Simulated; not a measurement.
Calculated field gradients at the nuclei for NbN

The cell is an entry of the Crystallography Open Database (COD), ions relaxed with PBE at fixed cell.

```
CELL_PARAMETERS angstrom
2.96700 0.00000 0.00000
-1.48350 2.56950 0.00000
0.00000 0.00000 5.53800
ATOMIC_POSITIONS crystal
Nb 0.33333 0.66667 0.25000
Nb 0.66667 0.33333 0.75000
N 0.00000 0.00000 0.00000
N 0.00000 0.00000 0.50000
```

Atom numbers follow the list; atoms alike are taken as one site, whose name carries the number of the first.

The numbers come from a DFT calculation (r2SCAN, plane waves and PAW, scalar-relativistic, collinear spin, 500 eV cutoff, Γ-centred 18×18×9 k-points, Fermi–Dirac smearing 0.05 eV). Start moments as typed (μB): 2 on each Nb, none on the rest.

V_zz is the principal component of the electric field gradient with the largest magnitude, η = (V_xx − V_yy)/V_zz and C_Q = eQV_zz/h. Directions are in the Cartesian axes of the cell vectors above, for the atom listed; none is given where the gradient is under 0.02 or η is above 0.95.

```tsv
site	first atom	first shell	V_zz (10²¹ V/m²)	η	direction of V_zz (x, y, z)
Nb	1	6 N at 2.20 Å	3.22	0.00	0.00 0.00 1.00
N	3	6 Nb at 2.20 Å	-0.86	0.00	0.00 0.00 1.00
```

An axis of threefold or higher order runs through Nb and N, so V_zz lies along it and η is zero.

At this cell the principal stresses reach 5 GPa in size with r2SCAN, which can matter for small gradients. The program didn't check the stability of this electronic state in full, so a lower one may lie near. With no gap above 0.1 eV, as in a metal, the gradients can converge slowly in k. Without spin–orbit coupling (the program notes it for Nb) the gradients can shift by some per cent, and by up to a factor of two, as the program warns. The start moments die out, and the run ends without spin.

Run time: the run behind this (4 atoms in its input) took 39 s on one thread of AMD EPYC 9R14 (Zen 4), with a peak memory of 0.79 GiB. The command was `dft run input.yaml --threads 1 --pin off --max-ram 3072MiB --backend cpu --events-out ev --progress --plain --runs-dir out`. The host was shared, and the program was a development build.
